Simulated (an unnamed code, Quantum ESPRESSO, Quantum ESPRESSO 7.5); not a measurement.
# The work function of Au(100), 5 layers, one monolayer of Sn on top sites, level by level

Aim: the work function of each face of Au(100), 5 layers, one monolayer of Sn on top sites, and how it moves with functional, pseudopotentials and boundary condition.

Main program and level: Quantum ESPRESSO 7.5; plane-wave DFT, PBE, GBRV ultrasoft pseudopotentials (geometry and cross-check by the unnamed code with PAW datasets; geometry under PBE).

This is a report of a sequence of runs, with most program output left out.

### 1. The starting structure

The cell holds 6 atoms: 5 Au and 1 Sn. Cell: a = 2.885 Å, b = 2.885 Å, c = 27.160 Å, α = 90.0°, β = 90.0°, γ = 90.0°. It derives from Au. Vacuum lies along c.

As a file:

```cif
data_structure
_symmetry_space_group_name_H-M 'P 1'
_symmetry_Int_Tables_number 1
_cell_length_a 2.8850
_cell_length_b 2.8850
_cell_length_c 27.1600
_cell_angle_alpha 90.000
_cell_angle_beta 90.000
_cell_angle_gamma 90.000
_cell_volume 226.06
loop_
_atom_site_label
_atom_site_type_symbol
_atom_site_fract_x
_atom_site_fract_y
_atom_site_fract_z
_atom_site_occupancy
Au1 Au 0.00000 0.00000 0.30560 1
Au2 Au 0.50000 0.50000 0.38071 1
Au3 Au 0.00000 0.00000 0.45582 1
Au4 Au 0.50000 0.50000 0.53093 1
Au5 Au 0.00000 0.00000 0.60604 1
Sn6 Sn 0.00000 0.00000 0.70729 1
```

### 2. Relaxation with the unnamed code

A relaxation in the unnamed code fixes the structure of this slab for the runs on it.

Contents of input.yaml:

```yaml
crystal:
  lattice:
    - [2.8849956672, 0.0, 0.0]
    - [0.0, 2.8849956672, 0.0]
    - [0.0, 0.0, 27.16]
  atoms:
    - { symbol: Au, position: [0.0, 0.0, 0.3055964654] }
    - { symbol: Au, position: [0.5, 0.5, 0.3807069219] }
    - { symbol: Au, position: [0.0, 0.0, 0.4558173785] }
    - { symbol: Au, position: [0.5, 0.5, 0.5309278351] }
    - { symbol: Au, position: [0.0, 0.0, 0.6060382916] }
    - { symbol: Sn, position: [0.0, 0.0, 0.7072901325] }
kpoints:
  mp_grid: { grid: [8, 8, 1] }
hamiltonian:
  xc: pbe
scf:
  occupations: { method: fermi_dirac, width: 0.1 }
  convergence: { dr2_threshold: 1.0e-08 }
efield:
  axis: 3
  dipole_correction: true
  ramp_position: 0.97
  ramp_width: 0.04
relax:
  f_tol: 0.01
  constraints: [{ sites: [0, 1, 2] }]
output:
  write_potential: true
  write_density: true
  volumetric_format: npy
```

Launch:

```sh
$ dft run input.yaml --threads 4 --pin off --max-ram 8192MiB --backend cpu --events-out ev --progress --plain --runs-dir out
```

The job ended after 17 s (4 threads of Arm Neoverse V2, shared host; peak memory 0.69 GiB; 68 s of CPU time).

Step by step:

| step | energy less that of the first step (eV) | largest force component (eV/Å) |
| --- | --- | --- |
| 1 | 0.0000 | 0.5389 |
| 2 | -0.0579 | 0.2251 |
| 3 | -0.0703 | 0.0589 |
| 4 | -0.0708 | 0.0088 |

The atoms that moved most (Å):

| atom | dx | dy | dz | length |
| --- | --- | --- | --- | --- |
| Au5 | 0.000 | 0.000 | 0.277 | 0.277 |
| Sn6 | 0.000 | 0.000 | 0.276 | 0.276 |
| Au4 | 0.000 | 0.000 | 0.118 | 0.118 |

The relaxed structure:

```cif
data_structure
_symmetry_space_group_name_H-M 'P 1'
_symmetry_Int_Tables_number 1
_cell_length_a 2.8850
_cell_length_b 2.8850
_cell_length_c 27.1600
_cell_angle_alpha 90.000
_cell_angle_beta 90.000
_cell_angle_gamma 90.000
_cell_volume 226.06
loop_
_atom_site_label
_atom_site_type_symbol
_atom_site_fract_x
_atom_site_fract_y
_atom_site_fract_z
_atom_site_occupancy
Au1 Au 0.00000 0.00000 0.30560 1
Au2 Au 0.50000 0.50000 0.38071 1
Au3 Au 0.00000 0.00000 0.45582 1
Au4 Au 0.50000 0.50000 0.53526 1
Au5 Au 0.00000 0.00000 0.61623 1
Sn6 Sn 0.00000 0.00000 0.71746 1
```

The relaxation lowers the energy by 12 meV an atom. Held were the atoms numbered 1, 2 and 3; the forces quoted are those on the free ones.

Numbers from this step:

| Property | Result |
| --- | --- |
| free energy | -71770.1180 eV |
| energy at zero smearing | -71770.0753 eV |
| smearing term TS | 0.08535 eV |
| Fermi energy | 6.790 eV |
| symmetry operations | 8 |
| work function of the upper face | 3.803 eV |
| work function of the lower face | 5.024 eV |
| dipole along the normal | 0.05616 e·Å |

### 3. SCF with pw.x

The two faces differ, so the slab has a dipole. tefield with eamp = 0 and dipfield cancel the false field of the periodic images; the ramp (emaxpos, eopreg) must lie in the vacuum. pw.x drops all symmetry for this, which costs k-points.

Level of this step: plane-wave DFT, PBE, GBRV ultrasoft pseudopotentials (Quantum ESPRESSO 7.5).

Contents of scf.in:

```
&control
  prefix = 'scf'
  outdir = './out'
  pseudo_dir = './pseudo'
  calculation = 'scf'
  tprnfor = .true.
  tefield = .true.
  dipfield = .true.
/
&system
  ibrav = 0
  nat = 6
  ntyp = 2
  ecutwfc = 40
  ecutrho = 200
  occupations = 'smearing'
  smearing = 'mv'
  degauss = 0.02
  edir = 3
  emaxpos = 0.97
  eopreg = 0.04
  eamp = 0.0
/
&electrons
  conv_thr = 1e-07
  mixing_beta = 0.4
  electron_maxstep = 120
  mixing_mode = 'local-TF'
/
ATOMIC_SPECIES
  Au  196.9666  au_pbe_v1.uspp.F.UPF
  Sn  118.7100  sn_pbe_v1.4.uspp.F.UPF
CELL_PARAMETERS angstrom
  2.88499566720000 0.00000000000000 0.00000000000000
  0.00000000000000 2.88499566720000 0.00000000000000
  0.00000000000000 0.00000000000000 27.16000000000000
ATOMIC_POSITIONS crystal
  Au  0.000000000000 0.000000000000 0.305596465400
  Au  0.500000000000 0.500000000000 0.380706921900
  Au  0.000000000000 0.000000000000 0.455817378500
  Au  0.500000000000 0.500000000000 0.535263125581
  Au  0.000000000000 0.000000000000 0.616229921101
  Sn  0.000000000000 0.000000000000 0.717458597678
K_POINTS automatic
  8 8 1 0 0 0
```

Launch:

```sh
$ OMP_NUM_THREADS=1 mpirun -n 4 pw.x -nk 4 -in scf.in > scf.out
```

Numbers from this step:

| Item | Value |
| --- | --- |
| free energy | -9988.2530 eV |
| Fermi energy | 4.904 eV |
| dipole along the normal | 0.05565 e·Å |

The run needed 56 iterations to bring the estimated error under 1e-07 Ry; the largest force on any atom, held or free, is 0.47 eV/Å.

### 4. Potential by pp.x

plot_num = 11 writes the bare and Hartree potential. It leaves out exchange and correlation, which fade slowly, so it flattens close to the surface.

Contents of pot.in:

```
&inputpp
  prefix = 'scf'
  outdir = './out'
  filplot = 'pot.dat'
  plot_num = 11
/
```

Launch:

```sh
$ OMP_NUM_THREADS=1 mpirun -n 4 pp.x -in pot.in > pot.out
```

Numbers from this step:

* work function of the upper face: 3.813 eV
* slope of the potential above: 7.00e-4 eV/Å
* upper vacuum line continued to the top atoms, over the Fermi level: 3.809 eV
* work function of the lower face: 5.023 eV
* slope of the potential below: -9.22e-5 eV/Å
* lower vacuum line continued to the bottom atoms, over the Fermi level: 5.022 eV

The potential energy, planar mean oscillates, so the rows of the table below give means over windows of 1 Å about each position, cut where the curve ends. Its maxima inside the range that stand out by 2 % of the span (Å: eV): 8.3: -1.01, 9.3: -1.35, 10.3: -1.48, 11.3: -1.50, 12.3: -1.36, 13.5: -0.506, 14.5: -1.33, 15.6: -0.286, 16.7: -1.25, 18.0: 1.87. Its minima: 7.9: -1.62, 8.8: -2.04, 9.8: -2.42, 10.9: -2.40, 11.9: -2.35, 12.8: -2.16, 14.0: -2.13, 14.9: -2.12, 16.3: -2.12, 17.2: -1.89, 19.5: -18.9.

Electrostatic potential energy of an electron, with the sawtooth; zero at the Fermi level. Potential energy, planar mean against z; means over each step:

z (Å), potential energy, planar mean (eV) and a bar from the least value:
```
        0        4.9 ##############################
        1        5.0 ##############################
        2        5.0 ##############################
        3        5.0 ##############################
        4        5.0 ##############################
        5        5.0 ##############################
        6        4.9 ##############################
        7        3.0 ##########################
        8       -1.2 ###################
        9       -1.7 ##################
       10       -1.9 #################
       11       -1.9 #################
       12       -1.9 #################
       13       -1.5 ##################
       14       -1.6 ##################
       15       -1.6 ##################
       16       -1.3 ##################
       17       -1.5 ##################
       18        0.8 ######################
       19      -11.4 
       20      -10.7 #
       21        2.1 #########################
       22        3.7 ############################
       23        3.8 ############################
       24        3.8 ############################
       25        3.8 ############################
       26        3.8 ############################
       27        4.3 #############################
```

Electrostatic potential energy in the ca plane at fractional y = 0.000, with atoms of Au and Sn within 0.2 Å of it. With pseudopotentials it is smooth inside the atoms' cores, unlike the true potential.

Values in eV, 5 rows by 16 columns, each cell a mean:
```
  3  -4  -1  -3   3  -1  -2  -5 -14 -46 -16   3   4   4   4   4
  1  -1  -6   0   1   1  -5  -2  -2 -17  -3   3   4   4   4   4
  0   1  -1   2   0   2  -1   1   1  -4   1   3   4   4   4   4
  2  -3  -7  -1   2   0  -6  -4  -6 -30  -7   3   4   4   4   4
  3  -4   2  -3   3  -2   0  -4 -18 -47 -20   3   4   4   4   4
```
Columns run along c (16.0 Å, from fractional 0.37 to 0.96 of the cell; values clipped at the 3rd and 97th percentile), rows up along a (2.9 Å). Atoms in or near the plane, at fractional coordinates: Au at (0.46, 0.00), Au at (0.62, 0.00), Sn at (0.72, 0.00).

The vacuum is flat to 0.7 meV/Å, so its level is well defined. Inside the slab the curve depends on the local part of the pseudopotentials; only the vacuum level has a meaning of its own.

### 5. Planar and running averages

average.x takes the planar mean and smooths it over a window of one repeat.

Contents of avg.in:

```
1
pot.dat
1.0
533
3
3.8550412942
```

Launch:

```sh
$ OMP_NUM_THREADS=1 average.x < avg.in > avg.out
```

Numbers from this step:

| Item | Value |
| --- | --- |
| average.x's running mean inside the slab, on the run's own zero | 3.014 eV |
| mean potential by an exact Fourier window inside the slab, on the run's own zero | 3.017 eV |

The potential energy (planar mean) oscillates, so the rows of the table below give means over windows of 1 Å about each position, cut where the curve ends. Its maxima inside the range that stand out by 2 % of the span (Å: eV): 8.3: -1.01, 9.3: -1.36, 10.3: -1.46, 11.4: -1.49, 12.4: -1.34, 13.5: -0.506, 14.5: -1.31, 15.6: -0.283, 16.8: -1.26, 18.0: 1.86. Its minima: 7.9: -1.63, 8.8: -2.05, 9.8: -2.41, 10.8: -2.41, 11.9: -2.34, 12.8: -2.19, 14.1: -2.15, 15.0: -2.14, 16.3: -2.12, 17.2: -1.91, 19.5: -18.8.

Electrostatic potential energy of an electron, with the sawtooth; zero at the Fermi level; window 2.0400 Å. The potential energy by z; means over each step:

| z (Å) | planar mean (eV) | running mean (eV) |
| --- | --- | --- |
| 0 | 4.94 | 4.72 |
| 1 | 5.02 | 4.98 |
| 2 | 5.02 | 5.02 |
| 3 | 5.02 | 5.02 |
| 4 | 5.02 | 5.02 |
| 5 | 5.01 | 5.00 |
| 6 | 4.89 | 4.64 |
| 7 | 3.04 | 2.44 |
| 8 | -1.19 | -0.445 |
| 9 | -1.67 | -1.66 |
| 10 | -1.94 | -1.88 |
| 11 | -1.94 | -1.92 |
| 12 | -1.86 | -1.83 |
| 13 | -1.51 | -1.54 |
| 14 | -1.56 | -1.51 |
| 15 | -1.59 | -1.45 |
| 16 | -1.29 | -1.40 |
| 17 | -1.50 | -0.939 |
| 18 | 0.861 | -2.06 |
| 19 | -11.4 | -8.94 |
| 20 | -10.7 | -8.59 |
| 21 | 2.14 | 0.0632 |
| 22 | 3.68 | 3.47 |
| 23 | 3.80 | 3.78 |
| 24 | 3.81 | 3.81 |
| 25 | 3.81 | 3.81 |
| 26 | 3.83 | 3.96 |
| 27 | 4.32 | 4.37 |

Where the running mean is not flat inside, average.x's window, rounded to the grid, doesn't match the spacings there.

### 6. Valence density

plot_num = 0 writes the valence density.

Contents of rho.in:

```
&inputpp
  prefix = 'scf'
  outdir = './out'
  filplot = 'rho.dat'
  plot_num = 0
/
```

Launch:

```sh
$ OMP_NUM_THREADS=1 mpirun -n 4 pp.x -in rho.in > rho.out
```

Numbers from this step:

| Item | Value |
| --- | --- |
| electrons by integration | 69.00 e |

The valence density, planar mean oscillates, so the rows of the table below give means over windows of 2.15 Å about each position, cut where the curve ends. Its maxima inside the range that stand out by 2 % of the span (Å: e/Å³): 8.3: 0.971, 10.3: 0.978, 12.3: 0.978, 14.5: 0.972, 16.7: 0.968, 19.5: 1.50. Its minima: 9.3: 0.329, 11.3: 0.330, 13.5: 0.276, 15.6: 0.258, 18.2: 0.135.

Mean over planes. The valence density, planar mean by z; means over each step:

z (Å), valence density, planar mean (e/Å³) and a bar:
```
     3.22       0.00 
     5.37       0.00 
     7.52       0.43 ####################
     9.67       0.65 ##############################
    11.82       0.65 ##############################
    13.97       0.61 ############################
    16.12       0.60 ###########################
    18.27       0.42 ###################
    20.42       0.48 ######################
    22.57       0.00 
    24.72       0.00
```

Valence density in the ca plane at fractional y = 0.000, with atoms of Au and Sn within 0.2 Å of it. It is the smooth field of the valence electrons, not physical close to the nuclei.

Ten steps, logarithmic in the rise over the least value, from '0' (0.0 e/Å³) to '9' (9.3 e/Å³), each cell a mean:
```
11235787642111235787643479985210000000000000
22234666532222224666532357763210000000000000
22223444322222223444322234432100000000000000
22222232222222222232211123322100000000000000
22222333222222222333221223332100000000000000
22224565422222223565432245643100000000000000
11235777632111235777643368974210000000000000
11236788642111236787643489995210000000000000
```
Columns run along c (16.0 Å, from fractional 0.37 to 0.96 of the cell), rows up along a (2.9 Å). Atoms in or near the plane, at fractional coordinates: Au at (0.46, 0.00), Au at (0.62, 0.00), Sn at (0.72, 0.00).

The density integrates to 69.000 electrons, as the 69 of the input ask.

### 7. Projections on atomic orbitals

projwfc.x splits the states by atom and orbital; the spilling says how much the atomic basis misses.

Contents of pdos.in:

```
&projwfc
  prefix = 'scf'
  outdir = './out'
  filpdos = 'pdos'
  Emin = -3.096
  Emax = 8.904
  DeltaE = 0.1
  ngauss = 0
  degauss = 0.01
/
```

Launch:

```sh
$ OMP_NUM_THREADS=1 mpirun -n 4 projwfc.x -in pdos.in > pdos.out
```

This step gave:

| Item | Value |
| --- | --- |
| spilling of the projection | 0.001 |

Projected DOS an atom over height of the atomic layer and energy from the Fermi level. Columns are the atomic layers from the bottom up.

Values in states/eV, 22 rows by 6 columns, each cell a mean:
```
0.39 0.31 0.29 0.33 0.32 1.03
0.33 0.21 0.20 0.17 0.23 0.34
0.33 0.29 0.29 0.37 0.43 0.38
0.46 0.44 0.45 0.47 0.44 0.42
0.15 0.14 0.19 0.18 0.11 0.33
0.27 0.22 0.23 0.24 0.27 0.79
0.38 0.27 0.26 0.27 0.37 0.53
1.26 0.96 0.80 0.60 0.53 0.74
2.66 2.75 2.65 1.95 1.06 0.26
3.37 1.89 1.74 2.79 1.90 0.43
2.44 1.47 1.82 2.04 2.40 0.43
3.38 1.59 2.01 2.36 2.50 0.49
2.19 1.48 1.67 2.29 3.71 0.38
2.34 2.79 2.95 1.99 2.63 0.28
1.75 1.88 2.65 2.26 2.67 0.29
1.36 1.86 1.66 2.05 2.14 0.25
1.09 1.94 1.28 2.02 1.97 0.20
1.08 2.51 1.84 1.87 1.28 0.25
0.56 1.72 1.60 1.05 0.59 0.20
0.30 0.91 0.93 0.58 0.41 0.54
0.08 0.17 0.17 0.14 0.11 0.08
0.13 0.28 0.30 0.21 0.27 0.54
```
Columns: height of the atomic layer (Å) from 8.3 to 19.5 (not evenly spaced); rows upwards: energy from the Fermi level (eV) from -8.00 to 1.50.

The atomic orbitals miss 0.1 % of the occupied states; for empty states the projections can miss much more.

### 8. Self-consistent run: open boundaries by the effective screening medium

Open boundaries by another road: assume_isolated = 'esm' with bc1, the slab centred on z = 0.

Contents of esm.in:

```
&control
  prefix = 'esm'
  outdir = './out'
  pseudo_dir = './pseudo'
  calculation = 'scf'
  tprnfor = .true.
/
&system
  ibrav = 0
  nat = 6
  ntyp = 2
  ecutwfc = 40
  ecutrho = 200
  occupations = 'smearing'
  smearing = 'mv'
  degauss = 0.02
  assume_isolated = 'esm'
  esm_bc = 'bc1'
/
&electrons
  conv_thr = 1e-07
  mixing_beta = 0.4
  electron_maxstep = 120
  mixing_mode = 'local-TF'
/
ATOMIC_SPECIES
  Au  196.9666  au_pbe_v1.uspp.F.UPF
  Sn  118.7100  sn_pbe_v1.4.uspp.F.UPF
CELL_PARAMETERS angstrom
  2.88499566720000 0.00000000000000 0.00000000000000
  0.00000000000000 2.88499566720000 0.00000000000000
  0.00000000000000 0.00000000000000 27.16000000000000
ATOMIC_POSITIONS crystal
  Au  0.000000000000 0.000000000000 -0.205931066139
  Au  0.500000000000 0.500000000000 -0.130820609639
  Au  0.000000000000 0.000000000000 -0.055710153039
  Au  0.500000000000 0.500000000000 0.023735594042
  Au  0.000000000000 0.000000000000 0.104702389562
  Sn  0.000000000000 0.000000000000 0.205931066139
K_POINTS automatic
  8 8 1 0 0 0
```

Launch:

```sh
$ OMP_NUM_THREADS=1 mpirun -n 4 pw.x -nk 4 -in esm.in > esm.out
```

The run ended without convergence. The estimated SCF accuracy went from 7.69e+03 Ry in the first cycle kept to 4.69 Ry at best and 11.5 Ry in the last.

More iterations help only where the error still falls; otherwise the mixing, the start or the set-up has to change.

### 9. Ground state: PBE, SSSP efficiency

The geometry stays; functional or pseudopotentials change.

Level of this step: plane-wave DFT, PBE, SSSP efficiency pseudopotentials (Quantum ESPRESSO 7.5).

sssp-pbe.in is the input of step 8 with these lines changed:

```diff
@@ -1,3 +1,3 @@
 &control
-  prefix = 'esm'
+  prefix = 'sssp-pbe'
   outdir = './out'
@@ -11,4 +11,4 @@
   ntyp = 2
-  ecutwfc = 40
-  ecutrho = 200
+  ecutwfc = 45
+  ecutrho = 360
   occupations = 'smearing'
@@ -26,4 +26,4 @@
 ATOMIC_SPECIES
-  Au  196.9666  au_pbe_v1.uspp.F.UPF
-  Sn  118.7100  sn_pbe_v1.4.uspp.F.UPF
+  Au  196.9666  Au_ONCV_PBE-1.0.oncvpsp.upf
+  Sn  118.7100  Sn_pbe_v1.uspp.F.UPF
 CELL_PARAMETERS angstrom
```

Launch:

```sh
$ OMP_NUM_THREADS=1 mpirun -n 4 pw.x -nk 4 -in sssp-pbe.in > sssp-pbe.out
```

Residual by cycle:

cycle, log10 residual and a bar from the least value:
```
        1        4.2 #################
        6        3.1 
       10        4.3 ####################
       15        4.4 #####################
       20        4.5 ######################
       24        4.1 ################
       29        4.4 ######################
       33        3.4 #####
       38        4.7 ###########################
       43        4.6 ########################
       47        4.8 #############################
       52        4.9 ##############################
```

The program stopped the run after its cycles had begun.

After 52 cycles the residual stands at 84095, against 10892 at cycle 27 and a least value of 774.

The message: “c_bands (1): too many bands are not converged”. The message is a late symptom: the SCF loop had diverged, with an estimated accuracy of 8.41e+04 Ry in its last cycle.

### 10. Ground state: revPBE, GBRV ultrasoft

Level of this step: plane-wave DFT, revPBE, GBRV ultrasoft pseudopotentials made under PBE (Quantum ESPRESSO 7.5). input_dft overrides the functional of the files.

gbrv-revpbe.in is the input of step 9 with these lines changed:

```diff
@@ -1,3 +1,3 @@
 &control
-  prefix = 'sssp-pbe'
+  prefix = 'gbrv-revpbe'
   outdir = './out'
@@ -11,4 +11,5 @@
   ntyp = 2
-  ecutwfc = 45
-  ecutrho = 360
+  ecutwfc = 40
+  ecutrho = 200
+  input_dft = 'revpbe'
   occupations = 'smearing'
@@ -26,4 +27,4 @@
 ATOMIC_SPECIES
-  Au  196.9666  Au_ONCV_PBE-1.0.oncvpsp.upf
-  Sn  118.7100  Sn_pbe_v1.uspp.F.UPF
+  Au  196.9666  au_pbe_v1.uspp.F.UPF
+  Sn  118.7100  sn_pbe_v1.4.uspp.F.UPF
 CELL_PARAMETERS angstrom
```

Launch:

```sh
$ OMP_NUM_THREADS=1 mpirun -n 4 pw.x -nk 4 -in gbrv-revpbe.in > gbrv-revpbe.out
```

The run ended without convergence. The estimated SCF accuracy went from 7.77e+03 Ry in the first cycle kept to 4.34e-05 Ry at best and 0.000171 Ry in the last.

More iterations help only where the error still falls; otherwise the mixing, the start or the set-up has to change.

(Continued in part 2 of 2.)

[Logs are printed without paths, hosts, clocks, repeated set-up lines and the standing remarks that a program may print on its own settings, such as how far it seeks lower states.]

[Hosts, paths, dates, database ids (printed as entryN), source tags and the programs' standing remarks are cut or masked in the printed files.]

[Maps of the electrostatic potential energy from the unnamed code leave out the sawtooth potential of an applied field or a dipole correction, so their vacuum need not be flat; planar profiles and work functions include it.]
